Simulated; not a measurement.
Input

```yaml
crystal:
  lattice:
    - [0.0, 2.5131023094, 2.5131023094]
    - [2.5131023094, 0.0, 2.5131023094]
    - [2.5131023094, 2.5131023094, 0.0]
  atoms:
    - { symbol: Ni, position: [0.125, 0.125, 0.125], spin: 0.93, spin_axis: [0, 0, 1] }
    - { symbol: Ni, position: [0.875, 0.875, 0.875], spin: 0.93, spin_axis: [0, 0, 1] }
hamiltonian:
  xc: r2scan
  pseudopotentials:
    kind: paw_fr
    paw:
      Ni: "pseudopotentials/Ni.paw"
basis:
  ecutwfc: 500
  fft_grid_basis: typed
kpoints:
  mp_grid: { grid: [11, 11, 11], shift: [0, 0, 0] }
magnetization:
  noncollinear: true
  spin_orbit: true
scf:
  occupations: { method: fermi_dirac, width: 0.05 }
output:
  write_density: true
  write_potential: true
  elf: true
  volumetric_format: npy
```

and its output:

```
Engine: dft, x86_64-unknown-linux-gnu
Pseudopotentials: kind: paw_fr
Pseudopotential: Ni, paw_fr, valence charge 18, recommended cutoff 500 eV (meta_gga) 
Functional definition: r2SCAN
  parameter k0 = 0.174
  parameter k1 = 0.065
  parameter a1 = 4.9479
  exchange = r2scan_x(k0 = k0, k1 = k1, a1 = a1)
  correlation = r2scan_c
Crystal: 2 atoms, lattice volume = 31.744 Å³
Basis set: ecut = 500 eV, 821 PW (Γ), exchange–correlation on 108×108×108 points (64 copies of the dense FFT grid, shifted against one another)
Bands: 44, of which v1, the nominal top of the filled ones, is band 36 counted from 1 (35 counted from 0)
Symmetry: 8 space group operations + 8 with time reversal
Magnetic group: BNS 141.557 (UNI 1217), of the structure as read, at distance tolerance 3.2e-5 Å
k-points: 126 of 1331 (time reversal used)
Projection manifold: j_resolved (fully-relativistic pseudo-atomic orbitals)
Non-local potential: Ni, projectors of the file, l = 0: 3, l = 1: 4, l = 2: 6, l = 3: 2
PAW form: soft (Blöchl's): semilocal exchange-correlation on the pseudo side does not see the compensation charge
PAW frozen core: Ni, regenerated for the run's functional (the file was generated under x = pbe(κ = 0.804, μ = 0.2195149727645171), c = pbe(β = 0.06672455060314922))
PAW one-centre angular grid: Ni, 590 points (default); XC on 160 Gauss nodes
Initial density: superposition of atomic densities (chi_scale 0.1, normalization cell)
Starting moments: Σ|m| = 1.86 μB on 2 of 2 sites
Initial wavefunctions: pseudopotential atomic-orbital guess
Functional: x = r2scan, c = r2scan; τ floored in thin density (d = 2e-4 eV/Å³)
SCF iter   1: F=—  HF=-11685.323377 eV  |F-HF|=—  |Δ(HF+E_count)|=         —  Δρ=1.36e-1  dr2=4.20e0  dr2_τ=2.04e-2  dr2_m=2.55e-2  ethr=3.10e-3  |M|=1.42e0 ∫|m|=1.50e0 μB  |m|>n=0.0e0 m-floor=0.0e0 τ_xc=0.0e0  β_m=1.00  ⟨swp⟩=8.5  Hψ=29294  notcnv=0  defer=30
spin=Noncollinear: Kerker preconditioning applied to the charge; magnetization (m_x, m_y, m_z) channels mix plain (no charge-response kernel on spin).
SCF iter   2: F=—  HF=-11684.987837 eV  |F-HF|=—  |Δ(HF+E_count)|=   3.36e-1  Δρ=3.69e-2  dr2=4.55e-1  dr2_τ=1.32e-2  dr2_m=9.93e-2  ethr=3.10e-3  |M|=1.58e0 ∫|m|=1.77e0 μB  |m|>n=0.0e0 m-floor=0.0e0 τ_xc=6.0e-5  β_m=1.00  ⟨swp⟩=3.0  Hψ=10382  notcnv=0  defer=237  κ⁻¹=1.0e0(r=1)
SCF iter   3: F=—  HF=-11684.935440 eV  |F-HF|=—  |Δ(HF+E_count)|=   5.24e-2  Δρ=2.68e-2  dr2=3.07e-1  dr2_τ=6.85e-4  dr2_m=2.08e-3  ethr=1.26e-3  |M|=1.59e0 ∫|m|=1.81e0 μB  |m|>n=0.0e0 m-floor=0.0e0 τ_xc=1.6e-4  β_m=1.00  ⟨swp⟩=2.1  Hψ=6277  notcnv=0  defer=239  κ⁻¹=3.3e-3(r=2)
SCF iter   4: F=—  HF=-11684.872633 eV  |F-HF|=—  |Δ(HF+E_count)|=   6.28e-2  Δρ=3.80e-2  dr2=2.49e-1  dr2_τ=8.49e-4  dr2_m=1.75e-2  ethr=8.53e-4  |M|=1.68e0 ∫|m|=1.93e0 μB  |m|>n=0.0e0 m-floor=0.0e0 τ_xc=2.3e-4  β_m=1.00  ⟨swp⟩=3.1  Hψ=9127  notcnv=0  defer=239  κ⁻¹=2.8e-5(r=3)
...
SCF iter  18: F=—  HF=-11684.997059 eV  |F-HF|=—  |Δ(HF+E_count)|=   4.64e-8  Δρ=1.58e-5  dr2=4.49e-8  dr2_τ=1.31e-10  dr2_m=2.46e-9  ethr=2.78e-10  |M|=1.72e0 ∫|m|=2.05e0 μB  |m|>n=0.0e0 m-floor=0.0e0 τ_xc=6.7e-4  β_m=1.20  ⟨swp⟩=1.1  Hψ=11437  notcnv=0  κ⁻¹=8.1e-8(r=8)
SCF iter  19: F=-11684.997060 eV  HF=-11684.997060 eV  |F-HF|=5.81e-9  |Δ(HF+E_count)|=   6.16e-8  Δρ=2.48e-6  dr2=1.29e-9  dr2_τ=1.03e-11  dr2_m=2.79e-10  ethr=1.25e-10  |M|=1.72e0 ∫|m|=2.05e0 μB  |m|>n=0.0e0 m-floor=0.0e0 τ_xc=6.7e-4  ⟨swp⟩=4.3  Hψ=17981  notcnv=0
SCF 1 converged in 19 iterations: F = -11684.997060 eV  dr2 = 1.29e-9
SCF converged after 19 iterations
Stability not checked: this state was not tested for a lower state beside it, because the mixer in use, unlike msr1, does not test its closes by its own steps (another_mixer; see scf.mixing.algorithm and scf.lower_state_search)
Magnetization: |M| = 1.7212 μB,  M = (-0.0000, +0.0000, +1.7212) μB
Absolute magnetization: 2.0530 μB (∫|m|, with the PAW one-centre terms)
  site 0: m = (-0.0000, -0.0000, +0.9289) μB, |m| = 0.9289 μB  (R = 0.90 Å)
  site 1: m = (-0.0000, +0.0000, +0.9289) μB, |m| = 0.9289 μB  (R = 0.90 Å)
Free energy (F): -11684.997060 eV
Harris-Foulkes:  -11684.997060 eV  (|F-HF|=5.81e-9)
Internal energy: -11684.972760 eV  (E = F + TS)
E sigma→0 (E₀):  -11684.984910 eV
Entropy (-TS):   -0.024299 eV (-12.150 meV/atom)
Fermi energy:    11.129580 eV
--- Per-component energies (eV) ---
  E_band       = -873.807079
  E_kinetic    = 563.206908
  E_local      = -8797.485260  (includes V_loc(G=0)·N_el)
  E_nonlocal   = 1286.252123
  E_hartree    = 3708.078685
  E_xc         = -154.125705
  E_vxc        = -229.037574  (∫ρ·V_xc dr)
  E_paw        = -3290.099981  (= ΣΔE_a)
  E_vpaw       = -1130.126445  (= ΣTr[D̂ρ^β])
  E_aug_tail   = 0.000469  (compensation charges beyond the density's cutoff)
  E_vtau       = 17.229128  (kinetic-family band-sum trace: ∫τ·v_τ [+ j·A + Jᵃ·Aᵃ] dr)
  E_ewald      = -5000.199575
  E_core_change = -0.600424  (= ΣΔE_core)
  E_smearing   = -0.024299  (= −TS)
  E_closure    = -0.000000  (closes the sum)
  Σ components = -11684.997060   (vs F -11684.997060, Δ=0.00e0)
--- Band table (eV; the first three rows and the last of 126) ---
  k-point 0: bands = ["-96.8712", "-96.7537", "-95.3524", "-95.2248", "-56.9999", "-56.7725", "-56.5814", "-56.3493", "-55.1475", "-54.9003", "-54.3958", "-54.1386", "-53.9836", "-53.7210", "-53.6627", "-53.3960", "3.8488", "3.9877", "7.2647", "7.2986", "7.3193", "7.3226", "7.3371", "8.2541", "8.2645", "8.4153", "8.4538", "8.4854", "8.8289", "8.8531", "8.8953", "9.9077", "9.9108", "10.1944", "10.2335", "10.2689", "11.1413", "11.1427", "23.2524", "23.2999", "23.4322", "23.5211", "23.5629", "23.5948"]
  k-point 1: bands = ["-96.8694", "-96.7555", "-95.3505", "-95.2267", "-56.9971", "-56.7772", "-56.5776", "-56.3531", "-55.1435", "-54.9041", "-54.3922", "-54.1443", "-53.9793", "-53.7322", "-53.6501", "-53.3985", "4.0071", "4.1449", "7.1757", "7.1954", "7.3058", "7.4532", "7.4788", "8.1967", "8.2061", "8.4507", "8.5285", "8.5662", "8.8024", "8.8446", "8.8827", "9.9048", "9.9080", "10.1481", "10.2029", "10.2385", "11.1536", "11.1555", "20.8633", "21.0991", "22.4106", "22.4732", "22.6338", "22.6918"]
  k-point 2: bands = ["-96.8643", "-96.7605", "-95.3449", "-95.2322", "-56.9891", "-56.7900", "-56.5672", "-56.3639", "-55.1322", "-54.9148", "-54.3820", "-54.1594", "-53.9683", "-53.7523", "-53.6257", "-53.4058", "4.4723", "4.6036", "7.1102", "7.1288", "7.3327", "7.5797", "7.6152", "8.1448", "8.1554", "8.4848", "8.6465", "8.6853", "8.7142", "8.8663", "8.8848", "9.8906", "9.8945", "9.9716", "10.1690", "10.1965", "11.1794", "11.1829", "18.0791", "18.3742", "21.4807", "21.5441", "21.6892", "21.7473"]
  k-point 125: bands = ["-96.8136", "-96.8112", "-95.2898", "-95.2872", "-56.9013", "-56.8969", "-56.4719", "-56.4675", "-55.0184", "-55.0133", "-54.2985", "-54.2936", "-53.8537", "-53.8499", "-53.4994", "-53.4950", "6.8455", "6.9291", "7.3207", "7.4194", "7.8160", "7.8692", "8.1328", "8.1977", "8.5647", "8.5671", "8.6416", "8.6769", "8.7705", "8.8615", "9.7007", "9.7489", "9.8466", "9.8846", "11.3861", "11.4170", "11.9171", "11.9486", "12.5935", "12.6538", "14.8771", "14.8906", "15.7180", "15.7975"]
```

Command:

```sh
dft run input.yaml --threads 1 --pin off --max-ram 3584MiB --backend cpu --events-out ev --progress --plain --runs-dir out
```

On 1 thread of Intel(R) Xeon(R) Platinum 8259CL CPU @ 2.50GHz (Skylake/Cascade Lake) (shared host) this took about 230 s of wall time and 230 s of CPU time.
